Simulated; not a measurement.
A crystal relaxed with r2SCAN in a PAW code has space group Pm (No. 6) and a = 5.698 Å, b = 3.972 Å, c = 6.995 Å, β = 90.2°.

```csv
atom,site,x,y,z
Sc,1a,0.0113,0.0000,0.3384
Xx,1b,0.0225,0.5000,0.8344
Xx,1b,0.5313,0.5000,0.1740
Xx,1a,0.5238,0.0000,0.6518
N,1a,0.6490,0.0000,0.3307
N,1b,0.5953,0.5000,0.8324
N,1b,0.0875,0.5000,0.1975
N,1a,0.0793,0.0000,0.6408
```

The r2SCAN gap is direct at D: 1.58 eV. The lowest empty level at Γ lies only 15 meV higher, so the place of the conduction bottom isn't settled. With HSE06 the gap is 2.23 eV and direct, at D. The lowest empty level at Γ lies only 25 meV higher, so the place of the conduction bottom isn't settled. PBE gives an indirect gap of 1.25 eV, from D to Γ; the least direct gap is 1.31 eV at D. Meshes: r2SCAN 4×6×4, HSE06 4×4×2, PBE 4×6×4. r2SCAN's ε∞ is 6.5, 6.7 and 6.6 along x, y and z.

Question: Which element is Xx?
A. Y
B. Lu
C. La

Answer: C. Xx is La: La3ScN4, ordered on the wurtzite lattice (Pm) with 8 atoms a cell. Sc is surrounded by 4 N at 2.06–2.26 Å; La is surrounded by 4 N at 2.43–2.57 Å; La is surrounded by 4 N at 2.36–2.53 Å; N is surrounded by 1 Sc at 2.06 Å and 3 La at 2.36 Å; N is surrounded by 4 La at 2.39–2.43 Å; N is surrounded by 2 Sc at 2.26 Å and 2 La at 2.53–2.57 Å; N is surrounded by 1 Sc at 2.15 Å and 3 La at 2.43–2.53 Å.

All values are calculated for a non-magnetic cell, which may be hypothetical.

Spin-orbit coupling is left out.

The meshes of the hybrids are coarse, so their gaps aren't converged to the digits shown.

Run times: 7 timed runs behind this (inputs of 8 atoms) took 5.4 s to 1.8 min of wall time each (median 34 s), on 4 threads of AMD EPYC 9R45 (Zen 5). Of these: PBE band structure, 5.4 s; r2SCAN single point, 6.6 s; r2SCAN relaxation, 30 s; PBE relaxation, 34 s; HSE06 single point, 80 s. The times give a sense of scale, and aren't a controlled comparison. The hosts were shared, so the times are rough. The program was a development build.
